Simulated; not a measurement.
FeSb: converged, but where?

We look at FeSb: a test cell of our own (not relaxed), with 8 atoms per cell.

Level of theory: DFT, PBE, JTH PAW, plane waves, scalar-relativistic (development build ahead of 0.2.0).

```yaml
crystal:
  lattice:
    - [5.435598, 0.0, 0.0]
    - [0.0, 5.405984, 0.0]
    - [0.0, 0.0, 5.4149]
  atoms:
    - { symbol: Fe, position: [0.00926657, 0.02413624, 0.01404772], spin: 4 }
    - { symbol: Fe, position: [0.00895465, 0.52429046, 0.51335178], spin: -4 }
    - { symbol: Fe, position: [0.5073914, 0.02370792, 0.51587539], spin: 4 }
    - { symbol: Fe, position: [0.51494112, 0.52179106, 0.01899955], spin: -4 }
    - { symbol: Sb, position: [0.5082497, 0.51764956, 0.51375787] }
    - { symbol: Sb, position: [0.51315792, 0.01927932, 0.01760282] }
    - { symbol: Sb, position: [0.00748369, 0.51910586, 0.01876438] }
    - { symbol: Sb, position: [0.01297199, 0.01901605, 0.52106179] }
hamiltonian:
  xc: pbe
  pseudopotentials: { kind: paw, source: jth }
kpoints:
  mp_grid: { grid: [1, 1, 1], shift: [0, 0, 0] }
magnetization:
  spin_polarized: true
scf:
  occupations: { method: fermi_dirac }
  lower_state_search: standard
```

Settings in force: cutoff 1950 eV, smearing width 0.1 eV; standard search for lower states.

The run converged after 56 iterations in all: ferromagnetic, site moments Fe1 -3.36, Fe2 -3.37, Fe3 -3.36, Fe4 -3.37 μB, total -13.94 μB per cell.

One k-point is far from converged for this cell: the case tests the SCF and predicts nothing for the material.

Site moments are taken inside atomic spheres and don't add up to the total.

The run converged. Is this the lowest state of the cell, and if not, what lies lower and how is it reached?

None of the other runs went lower. It is the lowest of 3 states reached by 3 converged runs, and the next lies 93.1 meV/atom higher (antiferromagnetic, site moments Fe1 3.23, Fe2 -3.23, Fe3 3.23, Fe4 -3.23 μB, total -0.01 μB per cell). The run first closed 93.8 meV/atom higher, and its search went on from there. That doesn't prove a ground state. States within about 5 meV/atom are too close for this mesh, smearing and search to settle their order. Orders that need a larger cell or non-collinear spins weren't tried. Sign patterns typed on Fe1 Fe2 Fe3 Fe4: +-+-; other orders that fit weren't typed. No run without spin polarisation was made.

Time and hardware: 3 timed runs behind this (PBE single point; inputs of 8 atoms) took 80 s to 3.4 min of wall time each, on 4 threads (processor not recorded).
